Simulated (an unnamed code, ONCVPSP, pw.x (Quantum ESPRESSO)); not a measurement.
carbon (C): does the ONCV potential hold in the solid?

carbon (C), optimised norm-conserving Vanderbilt (ONCV), made with ONCVPSP 4.0.1.1 (patched build) (PBEsol, scalar-relativistic). Core [He], reference 2s2 2p2. Waves: 2s: rc 1.25 bohr, ncon 4, nbas 8, qcut 6.2 1/bohr, 2 projectors, debl 3 Ha; 2p: rc 2.65 bohr, ncon 4, nbas 7, qcut 4.3 1/bohr, 1 projector; d scattering state at 0.09 Ha: rc 2.85 bohr, ncon 4, nbas 7, qcut 3.8 1/bohr, 3 projectors, debl 0.9 Ha. Local part: polynomial inside 1.10 bohr (lpopt 4, dvloc0 0 Ha). Core correction: Teter function, fcfact 3.25, rcfact 1.65.

Atomic tests: cutoffs needed: 16 Ha and 48 Ha (the cutoffs (Ha) at which the residual kinetic energy of the hardest occupied pseudo-wave falls to 1 and 0.1 mHa per electron); ghost test: no bound ghost flagged; no localised positive-energy state flagged; largest excitation error: +1875 meV (all-electron minus pseudo) for 2s1 2p0, out of 4 test configurations.

Crystal test: fcc C in pw.x 7.5, no spin, 18³ k-points, Fermi–Dirac smearing 0.01 Ry, cutoffs 110/440 Ry. The reference is all-electron LAPW (unnamed code) with the same functional, mesh and smearing; V0 and B0 come from Birch–Murnaghan fits to the pressures at five volumes. Errors are pseudo minus all-electron; Δ is the rms difference of the E(V) curves that follow from these fits, minima aligned, over ±6 % about the mean V0. Mesh and smearing are coarse, so the numbers serve the comparison and aren't converged zero-temperature values; the lattice is a test structure that the element need not adopt.

All-electron: a0 = 3.037 Å (V0 = 7.00 Å³/atom), B0 = 172.8 GPa.

Problem. How far does the potential miss the all-electron equation of state?

Solution. mean pressure error (GPa): +2.10; a0 (Å): 3.049; a0 error (%): +0.41; B0 error (%): -12.5; Δ (meV/atom): 3.0. The largest radius (2.85 bohr) exceeds half the bond length (2.04 bohr), so the spheres overlap, which is one possible source of error among others. This is a poor potential for the solid.

| V (Å³/atom) | P all-electron (GPa) | P pseudo (GPa) |
| --- | --- | --- |
| 6.796 | 5.38 | 6.71 |
| 6.975 | 0.61 | 2.46 |
| 7.154 | -3.62 | -1.41 |
| 7.333 | -7.38 | -4.92 |
| 7.512 | -10.73 | -8.10 |

Problem. At the middle volume, how do free energy and pressure move when the wave cutoff is lowered (ecutrho kept at four times it)?

Solution.

```csv
cutoff (Ry),shift of F (meV/atom),shift of P (GPa)
50,+5.9,+0.11
66,+2.9,-0.11
88,+1.0,+0.13
```

The run at the middle volume (195 k-points, 5 iterations) took about 30 s on one core of a shared host (Neoverse-N1, 64 threads, 124 GiB, load 50).
